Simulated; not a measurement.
A generator proposed this cell of Ta₂Al₃N₅.

```
Ta Al N
1.0
     1.67028    0.96434   13.63779
    -1.67028    0.96434   13.63779
     0.00000   -1.92867   13.63779
Ta Al N
2 3 5
Direct
  0.60000 0.60000 0.60000
  0.40000 0.40000 0.40000
  0.00000 0.00000 0.00000
  0.20000 0.20000 0.20000
  0.80000 0.80000 0.80000
  0.30000 0.30000 0.30000
  0.90000 0.90000 0.90000
  0.50000 0.50000 0.50000
  0.10000 0.10000 0.10000
  0.70000 0.70000 0.70000
```

Computed with an electronic-structure code, DFT PBE, scalar-relativistic, plane waves, PAW. Settings: cutoff 420 eV, Γ-centred mesh 6×6×6 on the computed 10-atom cell, Gaussian smearing of 0.10 eV; no spin polarisation.

Formation energies are uncorrected and refer to the elements' standard structures at the same level (N₂ as a molecule).

Task: Estimate its pressure, forces and energy as it stands.

Result: The pressure is -40.6 GPa (the mean over three directions, positive in compression), the largest force is 0.80 eV/Å, and the energy is −0.23 eV/atom against the elements. The shortest distance is 2.36 Å.

Task: How much does it gain on relaxing, and where does it end?

Result: Relaxing gains about 0.80 eV/atom (the start's value is from the coarse mesh, so the gain is rough) in 14 ionic steps and ends at −1.03 eV/atom on the finer mesh. The symmetry stays R-3m (No. 166). The volume per atom shrinks by 28.7 %, from 13.2 to 9.4 Å³. The shortest distance goes from 2.36 Å (Al–N and Ta–N) to 2.02 Å (Al–N). Conventional cell: a = 2.901 Å, c = 38.660 Å. Ta is surrounded by 6 N at 2.25 Å, 6 Ta at 2.90 Å and 6 Al at 3.12 Å; around Al on a site of symmetry -3m lie 6 N at 2.03 Å, 6 Al at 2.90 Å and 6 Ta at 3.12 Å; around N on a site of symmetry 3m lie 3 Al at 2.03 Å and 3 Ta at 2.25 Å; 3 more sites not described.

The last run used a 12×12×12 mesh for its 10-atom cell and Gaussian smearing of 0.10 eV. Spin–orbit coupling, which can matter for Ta, is left out. The relaxation can't lower the symmetry of the start. A structure relaxed within its symmetry needn't be a true minimum.

Wall-clock times with 10 atoms in the input, where recorded: PBE single point (3 runs), 6.2 to 25 s each; PBE cell relaxation (2 runs), 60 s to 1.7 min each. They ran on 4 threads of Intel Xeon at 2.5 GHz (Skylake/Cascade Lake). Launch command: `dft run input.yaml --threads 4 --pin off --max-ram 8192MiB --backend cpu --events-out ev --progress --plain --runs-dir out`. This isn't a like-for-like benchmark. The hosts were shared, and the program was a development build.
